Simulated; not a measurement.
# Phonons of PbFCl-type ZrGeTe

Method: PBEsol, scalar-relativistic; no spin polarisation; PAW, 420 eV, Gaussian smearing of 0.15 eV; PAW files: the program's generated set soft_2.

```
CELL_PARAMETERS angstrom
3.82814 0.00000 0.00000
0.00000 3.82814 0.00000
0.00000 0.00000 8.64407
ATOMIC_POSITIONS crystal
Zr 0.50000 0.00000 0.24665
Zr 0.00000 0.50000 0.75335
Ge 0.00000 0.00000 0.00000
Ge 0.50000 0.50000 0.00000
Te 0.50000 0.00000 0.62199
Te 0.00000 0.50000 0.37801
```

The start was a prototype's sites filled with these elements; the Crystallography Open Database holds the compound in this structure.

Force constants come from finite displacements in a 2×2×1 supercell (the unit cell's 10×10×4 k-mesh, folded to it); the long-range dipole term is not included. Points in reciprocal vectors of this cell: Γ = (0.000, 0.000, 0.000), X = (0.000, 0.500, 0.000), M = (0.500, 0.500, 0.000), Z = (0.000, 0.000, 0.500), R = (0.000, 0.500, 0.500), A = (0.500, 0.500, 0.500).

The supercell isn't repeated along every axis, so wave vectors with a part along such an axis can't be had from it and are left out, and thermodynamic sums miss that dispersion.

Frequencies at the named points (cm⁻¹, imaginary ones negative):
```tsv
point	ω (cm⁻¹)
Γ	0 0 0 94 94 101 101 104 140 157 157 174 190 190 204 204 207 236
X	96 96 125 125 133 133 141 141 161 161 175 175 185 185 196 196 221 221
M	94 94 103 103 118 118 134 134 160 160 167 167 208 208 212 212 214 214
```

(1) Is the structure dynamically stable along this path, and where does the spectrum end?

(2) What does the harmonic approximation give for the vibrational free energy, entropy and heat capacity?

Answers:

(1) Yes: no branch is imaginary beyond numerical noise. The highest frequency is 236 cm⁻¹, at Γ. Points that don't fit the supercell are interpolated.

(2) Zero-point energy 28.5 meV/atom.
| T (K) | F_vib (meV/atom) | S (J/K per mole of atoms) | C_V (J/K per mole of atoms) |
| --- | --- | --- | --- |
| 100 | 24.5 | 11.2 | 16.8 |
| 200 | 5.2 | 25.1 | 22.4 |
| 300 | -26.0 | 34.5 | 23.8 |
| 400 | -65.5 | 41.4 | 24.3 |
| 500 | -111.4 | 46.9 | 24.5 |
| 600 | -162.4 | 51.4 | 24.6 |
| 700 | -217.6 | 55.2 | 24.7 |
| 800 | -276.5 | 58.5 | 24.8 |
| 900 | -338.7 | 61.4 | 24.8 |
| 1000 | -403.7 | 64.0 | 24.8 |

The highest mode, 236 cm⁻¹, is worth 340 K. At 300 K the heat capacity has reached 95 % of the classical limit 3R = 24.9 J/K per mole of atoms: a mode at k_BT already holds 92 % of its classical share, and one at 1.5 k_BT 83 %.

The crystal is a metal or nearly so; low and unstable modes depend on mesh and smearing.

Cost: 14 min on 4 threads of Intel(R) Xeon(R) Processor @ 2.50GHz (Skylake/Cascade Lake), with other jobs on the host, peak memory 5.1 GiB.

No spin–orbit coupling, a notable omission for heavy elements.
